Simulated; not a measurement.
Here is an unrelaxed guess for ZrO2.

```cif
data_structure
_symmetry_space_group_name_H-M 'Cmcm'
_symmetry_Int_Tables_number 63
_cell_length_a 3.4862
_cell_length_b 7.7385
_cell_length_c 5.4345
_cell_angle_alpha 90.000
_cell_angle_beta 90.000
_cell_angle_gamma 90.000
_cell_volume 146.61
loop_
_atom_site_label
_atom_site_type_symbol
_atom_site_symmetry_multiplicity
_atom_site_Wyckoff_symbol
_atom_site_fract_x
_atom_site_fract_y
_atom_site_fract_z
_atom_site_occupancy
Zr1 Zr 4 c 0.00000 0.37819 0.25000 1
O1 O 4 a 0.00000 0.00000 0.50000 1
O2 O 4 c 0.50000 0.19314 0.25000 1
```

These are results of an electronic-structure code, DFT PBE, scalar-relativistic, plane waves, PAW, not measurements. Settings: cutoff 420 eV, Γ-centred mesh 6×6×4 on the computed 6-atom cell, Gaussian smearing of 0.10 eV; no spin polarisation.

Energies over the elements count from the elements' standard structures at the same level (O₂ as a molecule), with no fitted energy shifts.

Question: What does a single point on this coarse mesh give?

Answer: The pressure is -30.3 GPa (the mean over three directions, positive in compression), the largest force is 0.98 eV/Å, and the energy is −2.71 eV/atom against the elements. The shortest distance is 2.26 Å.

Question: How much does it gain on relaxing, and where does it end?

Answer: Relaxing gains about 0.39 eV/atom in 24 ionic steps and ends at −3.098 eV/atom on the finer mesh. The symmetry stays Cmcm (No. 63). The volume per atom shrinks by 7.0 %, from 12.2 to 11.4 Å³. The shortest distance goes from 2.26 Å (Zr–O) to 2.08 Å (Zr–O). Conventional cell: a = 3.000 Å, b = 7.446 Å, c = 6.107 Å. Zr is surrounded by 2 O at 2.08 Å, 5 O at 2.23–2.29 Å and 2 Zr at 3.00 Å; O on a site of symmetry 2/m has 4 Zr at 2.23 Å and 2 O at 2.55 Å; around O on a site of symmetry m2m lie 2 Zr at 2.08 Å, 1 Zr at 2.29 Å and 2 O at 2.55 Å.

The last run used a 10×10×6 mesh (in the run's order of axes) for its 6-atom cell and Gaussian smearing of 0.02 eV. The relaxation can't lower the symmetry of the start. Symmetry constrained the relaxation, so the result can be a saddle point.

Wall time of the runs with 6 atoms in the input, where recorded: PBE single point, 3.7 s; PBE cell relaxation (2 runs), 57 to 92 s each. They ran on one thread of AMD EPYC 7B13 (Zen 3). Launch command: `dft run input.yaml --threads 1 --pin off --max-ram 2560MiB --backend cpu --events-out ev --progress --plain --runs-dir out`. This isn't a like-for-like benchmark. The hosts were shared, and the program was a development build.
